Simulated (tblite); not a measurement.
# How the settings of tblite move a run on NaCl

Simulated with tblite 0.8.0. This is a test of settings. The cell was built from a prototype and was relaxed with r2SCAN in plane waves (unnamed code). Not every such cell is a known phase. All runs are without spin polarisation.

Space group F-43m (No. 216), cubic; conventional cell a = 6.175 Å, 29.43 Å³ an atom. Na has 4 Cl at 2.67 Å; Cl has 4 Na at 2.67 Å.

The base run uses GFN1-xTB on a cluster of 64 atoms.

```python
import json
from ase import Atoms
from ase.build import make_supercell
from ase.units import Bohr, GPa, Hartree
from tblite.interface import Calculator

atoms = Atoms(['Na', 'Cl'],
              cell=[[0.0, 3.08727279, 3.08727279], [3.08727279, 0.0, 3.08727279], [3.08727279, 3.08727279, 0.0]],
              scaled_positions=[[0.0, 0.0, 0.0], [0.25, 0.25, 0.25]],
              pbc=True)
cluster = make_supercell(atoms, [[-2, 2, 2], [-2, -2, 2], [2, -2, 2]])
calc = Calculator('GFN1-xTB', cluster.numbers, cluster.positions / Bohr, lattice=cluster.cell[:] / Bohr, periodic=cluster.pbc)
calc.set('temperature', 0.02 / Hartree)
calc.set('max-iter', 150)
res = calc.singlepoint()
levels = res.get('orbital-energies') * Hartree
nv = round(res.get('orbital-occupations').sum() / 2)
cells = len(cluster) // len(atoms)
out = {'energy_per_cell': res.get('energy') * Hartree / cells, 'homo': levels[nv - 1], 'lumo': levels[nv],
       'stress': (-res.get('virial') * Hartree / cluster.get_volume() / GPa).tolist(), 'charges': res.get('charges')[:len(atoms)].tolist(), 'electrons': 2 * nv / cells}
json.dump(out, open('results.json', 'w'))
for key, value in out.items():
    print(key, value)
```

Command: `python run.py`. It took 3.4 s on 1 thread of Arm Neoverse V1 (shared host), peak memory 0.13 GiB.

It converged with a gap of 3.73 eV and a pressure of -1.07 GPa (positive in compression). xTB was fitted to molecules, so gaps, charges and pressures of solids can be far off.

Each further run moved one setting: mixer-damping (damping of the charge mixer); temperature (electronic temperature in eV); method (Hamiltonian); cluster (size of the cluster in conventional cells). Changes are from the base run, which isn't itself converged in every setting; energies of another Hamiltonian, functional, basis or charge aren't compared, and those at a high electronic temperature are mostly its entropy term.

```tsv
setting	how it ended	gap change (eV)	energy change (meV/atom)	pressure change (GPa)	time (s)
mixer-damping = 0.7	converged	0.00	0.0	0.00	3.4
temperature = 0.001	converged	0.00	0.0	0.00	3.4
method = IPEA1-xTB	converged	-0.35	–	-1.63	3.4
temperature = 2.0 (poor on purpose)	converged	0.31	-981.2	3.89	4.6
cluster = 1x1x1 (poor on purpose)	converged	-0.57	224.7	1.75	1
```

mixer-damping = 0.7 changes nothing that matters here. temperature = 0.001 changes nothing that matters here.
